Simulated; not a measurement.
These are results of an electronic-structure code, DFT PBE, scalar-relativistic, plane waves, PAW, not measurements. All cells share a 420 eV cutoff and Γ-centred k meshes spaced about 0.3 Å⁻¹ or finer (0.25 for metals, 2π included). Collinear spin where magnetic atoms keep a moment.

All energies are static (0 K, no zero-point motion).

Two relaxed structures of K4ScTl3:

A. (ferromagnetic moments up to 0.6 μB)

```yaml
crystal:
  lattice:
    - [4.67578, 0.00000, 0.00000]
    - [0.00000, 4.67578, 0.00000]
    - [0.00000, 0.00000, 15.01461]
  atoms:
    - { symbol: K, position: [0.00000, 0.00000, 0.87362] }
    - { symbol: K, position: [0.00000, 0.00000, 0.12638] }
    - { symbol: K, position: [0.00000, 0.00000, 0.36930] }
    - { symbol: K, position: [0.00000, 0.00000, 0.63070] }
    - { symbol: Sc, position: [0.50000, 0.50000, 0.00000] }
    - { symbol: Tl, position: [0.50000, 0.50000, 0.21155] }
    - { symbol: Tl, position: [0.50000, 0.50000, 0.50000] }
    - { symbol: Tl, position: [0.50000, 0.50000, 0.78844] }
```

B. (no moments)

```yaml
crystal:
  lattice:
    - [6.45303, 0.00000, 0.00000]
    - [-3.22652, 5.58849, 0.00000]
    - [0.00000, 0.00000, 10.85488]
  atoms:
    - { symbol: K, position: [0.33333, 0.66667, 0.20394] }
    - { symbol: K, position: [0.66667, 0.33333, 0.20394] }
    - { symbol: K, position: [0.66667, 0.33333, 0.79607] }
    - { symbol: K, position: [0.33333, 0.66667, 0.79607] }
    - { symbol: Sc, position: [0.00000, 0.00000, 0.50000] }
    - { symbol: Tl, position: [0.50000, 0.00000, 0.50000] }
    - { symbol: Tl, position: [0.00000, 0.50000, 0.50000] }
    - { symbol: Tl, position: [0.50000, 0.50000, 0.50000] }
```

Task: Which would you expect to be lower, and how large is the difference?

Result: B is lower, by 72 meV/atom. A has space group P4/mmm (No. 123), 41.0 Å³/atom and no gap on its mesh; B has space group P6/mmm (No. 191), 48.9 Å³/atom and no gap. Counting all near atoms (those within 1.25 times the shortest distance at each site; a plus sign parts nearer from farther groups; a slash parts the counts of unlike sites), A has K 10, Sc 2+8, Tl 1+4/8+6 and B has K 6+1, Sc 6, Tl 6+4. Their magnetic states differ too. The lower one is the more open, so pressure narrows the difference. Even the lower one lies +0.13 eV/atom against the reference forms of the elements (uncorrected), so neither is stable at this level. In A, K on its first site is surrounded by 4 Tl at 3.55 Å, 2 K at 3.65–3.80 Å, 4 Sc at 3.81 Å and 4 K at 4.68 Å; Sc is surrounded by 2 Tl at 3.18 Å and 8 K at 3.81 Å; around Tl on a site of symmetry 4mm lie 1 Sc at 3.18 Å, 4 K at 3.55 Å, 4 K at 4.07 Å and 1 Tl at 4.33 Å; 2 more sites not described. In B, K is surrounded by 3 Tl at 3.71 Å, 3 K at 3.73 Å and 1 K at 4.43 Å; around Sc lie 6 Tl at 3.23 Å; Tl is surrounded by 4 Tl at 3.23 Å, 2 Sc at 3.23 Å and 4 K at 3.71 Å. Both come from trial cells of a structure search, whose lowest cell (P1, 42.2 Å³/atom) lies 101 meV/atom below the lower of the two.

Spin–orbit coupling, which can matter for Tl, is left out. A magnetic state wasn't ruled out in cells without spin, among them P6/mmm. The magnetic state reached may not be the lowest. Trial moments fell under 0.15 μB along the way in P6/mmm; another start might hold them. Cells relaxed within their symmetry can be saddle points. Some structure types and database cells were kept out of the candidates from the start, so a known form may be missing.

Wall time of the runs with 8 atoms in the input, where recorded: PBE single point, 58 s; PBE cell relaxation (3 runs), 2.5 to 19 min each. They ran on one thread of Intel Xeon at 2.7 GHz. Launch command: `dft run input.yaml --threads 1 --pin off --max-ram 2560MiB --backend cpu --events-out ev --progress --plain --runs-dir out`. The times give a sense of scale, and aren't a controlled comparison. The hosts were shared, so the times are rough. The program was a development build.
